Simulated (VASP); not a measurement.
# BaZr2O3 (P-3m1) in VASP: notebook, part 2 of 2

VASP 6.6.1. The steps go on from the part before.

**3. Relaxation of cell and atoms, PBE**

Contents of INCAR:

```
SYSTEM = BaZr2O3
PREC = Accurate
ENCUT = 520
EDIFF = 1E-7
ISMEAR = 0
SIGMA = 0.1
LREAL = .FALSE.
LASPH = .TRUE.
NELM = 120
ALGO = Normal
ISIF = 3
LWAVE = .FALSE.
LCHARG = .FALSE.
GGA = PE
IBRION = 2
NSW = 60
EDIFFG = -0.005
POTIM = 0.3
KPAR = 4
```

Contents of KPOINTS:

```
Automatic mesh
0
G
  10 10 4
  0 0 0
```

Contents of POSCAR:

```
BaZr2O3                                 
1.0
    3.3917164336     -0.0000000000     -0.0000000000
   -1.6958582168      2.9373125929      0.0000000000
   -0.0000000000     -0.0000000000      8.7807304926
  Ba              Zr              O             
     1     2     3
Direct
     1.0000000000000000    0.0000000000000000    1.0000000000000000
     0.3333333300000021    0.6666666699999979    0.3609152702613623
     0.6666666699999979    0.3333333300000021    0.6390847297386375
     1.0000000000000000    0.0000000000000000    0.5000000000000000
     0.6666666699999979    0.3333333300000021    0.2293148782289452
     0.3333333300000021    0.6666666699999979    0.7706851217710547
```

Potentials or basis: VASP PAW PBE potentials, release 64 (Ba_sv, Zr_sv, O).

Run with:

```sh
cat potpaw_PBE.64/Ba_sv/POTCAR potpaw_PBE.64/Zr_sv/POTCAR potpaw_PBE.64/O/POTCAR > POTCAR
mpirun -np 4 vasp_std > vasp.out
```

Wall time 82 s (4 MPI ranks of Intel Xeon Platinum 8488C (Sapphire Rapids), shared host); peak memory 0.3 GiB.

Results (log left out):

```yaml
Free_energy: -47.9528 eV
Relaxed_volume: 14.58 Å³/atom
Relaxed_cell: a = 3.391 Å, b = 3.391 Å, c = 8.782 Å, α = 90.00°, β = 90.00°, γ = 120.00°
Space_group_after_relaxing_to_0.05_Å: P-3m1 (No. 164)
Energy_gained_by_relaxing: 0.0 meV/atom
Ionic_steps: 2
Pressure_after_relaxing: 0.0 GPa
Largest_force_after_relaxing: 0.004 eV/Å
Band_gap_on_the_k_mesh: none (metal or under the smearing width)
```

Forces on the atoms (eV/Å):
```
Ba   0.000  0.000  0.000
Zr   0.000  0.000  0.003
Zr   0.000  0.000 -0.003
O    0.000  0.000  0.000
O    0.000  0.000  0.004
O    0.000  0.000 -0.004
```

Final structure:
```
Ba Zr O
1.0
     3.39135    0.00000    0.00000
    -1.69568    2.93700    0.00000
     0.00000    0.00000    8.78153
Ba Zr O
1 2 3
Direct
  0.00000 0.00000 0.00000
  0.33333 0.66667 0.36092
  0.66667 0.33333 0.63908
  0.00000 0.00000 0.50000
  0.66667 0.33333 0.22934
  0.33333 0.66667 0.77066
```

Levels at points of the mesh, in eV from the Fermi level:
```csv
k point,band 23,band 24,band 25,band 26,band 27,band 28,band 29,band 30
"(0.00, 0.00, 0.00)",-4.86,-4.67,-0.54,-0.54,-0.29,-0.20,1.03,1.23
"(0.50, 0.00, 0.00)",-5.09,-4.85,-2.56,-0.40,0.87,1.10,1.77,2.12
"(0.00, 0.00, 0.50)",-4.98,-4.98,-0.49,-0.49,-0.33,-0.03,1.12,1.51
"(0.50, 0.00, 0.50)",-5.34,-5.33,-1.96,-1.50,0.87,1.70,1.76,2.55
```

Spin-orbit coupling is left out, which matters for the levels of Ba.

**4. Single point, r2SCAN**

Contents of INCAR:

```
PREC = Accurate
ENCUT = 520
EDIFF = 1E-6
ISMEAR = 0
SIGMA = 0.1
LREAL = F
LASPH = T
NELM = 150
ALGO = Normal
ISIF = 2
LWAVE = F
LCHARG = F
METAGGA = R2SCAN
LMIXTAU = T
KPAR = 4
```

Contents of KPOINTS:

```
regular mesh
0
Gamma
  10 10 4
```

Contents of POSCAR:

```
BaZr2O3                                 
1.0
    3.3913537478      0.0000000000      0.0000000000
   -1.6956768739      2.9369984978      0.0000000000
    0.0000000000      0.0000000000      8.7815281331
  Ba              Zr              O             
     1     2     3
Direct
     0.0000000000000000    0.0000000000000000    0.0000000000000000
     0.3333333300000021    0.6666666699999979    0.3609193634567274
     0.6666666699999979    0.3333333300000021    0.6390806365432726
     0.0000000000000000    0.0000000000000000    0.5000000000000000
     0.6666666699999979    0.3333333300000021    0.2293362601643364
     0.3333333300000021    0.6666666699999979    0.7706637398356636
```

Potentials or basis: VASP PAW PBE potentials, release 64 (Ba_sv, Zr_sv, O).

Run with:

```sh
cat potpaw_PBE.64/Ba_sv/POTCAR potpaw_PBE.64/Zr_sv/POTCAR potpaw_PBE.64/O/POTCAR > POTCAR
mpirun -np 4 vasp_std > vasp.out
```

OUTCAR:

```text
PREC = Accurate
   ENCUT = 520
   EDIFF = 1E-6
   ISMEAR = 0
   LREAL = F
   LASPH = T
   NELM = 150
   ISIF = 2
   METAGGA = R2SCAN

 ion  position               nearest neighbor table
   1  0.000  0.000  0.000-   5 2.81   6 2.81   6 2.81   5 2.81   5 2.81   6 2.81   2 3.73   3 3.73
                             2 3.73   3 3.73   2 3.73   3 3.73
   2  0.333  0.667  0.361-   5 2.27   5 2.27   5 2.27   4 2.31   4 2.31   4 2.31   3 3.13   3 3.13
                             3 3.13   1 3.73   1 3.73   1 3.73
   3  0.667  0.333  0.639-   6 2.27   6 2.27   6 2.27   4 2.31   4 2.31   4 2.31   2 3.13   2 3.13
                             2 3.13   1 3.73   1 3.73   1 3.73
   4  0.000  0.000  0.500-   2 2.31   3 2.31   2 2.31   3 2.31   3 2.31   2 2.31
   5  0.667  0.333  0.229-   2 2.27   2 2.27   2 2.27   1 2.81   1 2.81   1 2.81
   6  0.333  0.667  0.771-   3 2.27   3 2.27   3 2.27   1 2.81   1 2.81   1 2.81

  LATTYP: Found a hexagonal cell.
 ALAT       =     3.3913537478
 C/A-ratio  =     2.5893872436

  Lattice vectors:

 A1 = (   3.3913537478,   0.0000000000,   0.0000000000)
 A2 = (  -1.6956768739,   2.9369984978,   0.0000000000)
 A3 = (   0.0000000000,   0.0000000000,   8.7815281331)

Analysis of symmetry for initial positions (statically):
[... 187 lines left out ...]
 fundamental gap:      0.0169887693
 Fermi energy:         9.3414814227

 k-point     1 :       0.0000    0.0000    0.0000
  band No.  band energies     occupation
      1     -42.5781      2.00000
      2     -42.4692      2.00000
      3     -20.8730      2.00000
      4     -20.4265      2.00000
      5     -19.7589      2.00000
      6     -19.7589      2.00000
[... 805 lines left out ...]
     30      11.8063      0.00000
     31      12.1264      0.00000

 [... further k-points ...]

------------------------ aborting loop because EDIFF is reached ----------------------------------------

  FORCE on cell =-STRESS in cart. coord.  units (eV):
  Direction    XX          YY          ZZ          XY          YZ          ZX
  --------------------------------------------------------------------------------------
  -------------------------------------------------------------------------------------
  Total       -1.1404064     -1.1404064     -1.0898040     -0.0000000      0.0000000      0.0000000
  in kB      -20.8892726    -20.8892726    -19.9623691     -0.0000000      0.0000000      0.0000000
  external PRESSURE =     -20.5803048 kB  Pullay stress =       0.0000000 kB

 VOLUME and BASIS-vectors are now :
 -----------------------------------------------------------------------------
  energy-cutoff  :      520.00
  volume of cell :       87.47
      direct lattice vectors                 reciprocal lattice vectors
     3.391353748  0.000000000  0.000000000     0.294867500  0.170241830  0.000000000
    -1.695676874  2.936998498  0.000000000     0.000000000  0.340483661  0.000000000
     0.000000000  0.000000000  8.781528133     0.000000000  0.000000000  0.113875397

 POSITION                                       TOTAL-FORCE (eV/Angst)
 -----------------------------------------------------------------------------------
      0.00000      0.00000      0.00000         0.000000      0.000000     -0.000000
     -0.00000      1.95800      3.16942        -0.000000     -0.000000      0.127982
      1.69568      0.97900      5.61210        -0.000000      0.000000     -0.127982
      0.00000      0.00000      4.39076         0.000000      0.000000     -0.000000
      1.69568      0.97900      2.01392         0.000000     -0.000000      0.075423
     -0.00000      1.95800      6.76761        -0.000000      0.000000     -0.075423
 -----------------------------------------------------------------------------------
    total drift:                                0.000000      0.000000      0.000000

  FREE ENERGIE OF THE ION-ELECTRON SYSTEM (eV)
  ---------------------------------------------------
  free  energy   TOTEN  =      -105.2877472237 eV

  energy  without entropy=     -105.2773862915  energy(sigma->0) =     -105.28256676
```

Run time: 3.4 min. Hardware: 4 MPI ranks of Intel Xeon Platinum 8488C (Sapphire Rapids), shared host; peak memory 0.31 GiB.

Results:

| Item | Value |
| --- | --- |
| Free energy | -105.2877 eV |
| Pressure | -2.1 GPa |
| Largest force | 0.128 eV/Å |
| Band gap on the k mesh | none (metal or under the smearing width) |

Forces on the atoms (eV/Å):
```
Ba   0.000  0.000  0.000
Zr   0.000  0.000  0.128
Zr   0.000  0.000 -0.128
O    0.000  0.000  0.000
O    0.000  0.000  0.075
O    0.000  0.000 -0.075
```

Stress tensor (GPa, compression positive):
```
-2.09  0.00  0.00
 0.00 -2.09  0.00
 0.00  0.00 -2.00
```

Levels at points of the mesh, in eV from the Fermi level:
| k point | band 23 | band 24 | band 25 | band 26 | band 27 | band 28 | band 29 | band 30 |
| --- | --- | --- | --- | --- | --- | --- | --- | --- |
| (0.00, 0.00, 0.00) | -5.29 | -5.09 | -0.51 | -0.51 | -0.20 | -0.13 | 1.04 | 1.48 |
| (0.50, 0.00, 0.00) | -5.51 | -5.27 | -2.62 | -0.45 | 0.92 | 1.13 | 1.82 | 2.29 |
| (0.00, 0.00, 0.50) | -5.41 | -5.41 | -0.46 | -0.46 | -0.24 | -0.04 | 1.19 | 1.59 |
| (0.50, 0.00, 0.50) | -5.76 | -5.74 | -2.04 | -1.53 | 0.87 | 1.80 | 1.81 | 2.63 |

Caveat: the PAW data sets were made with another functional, which shifts forces and pressure a little.
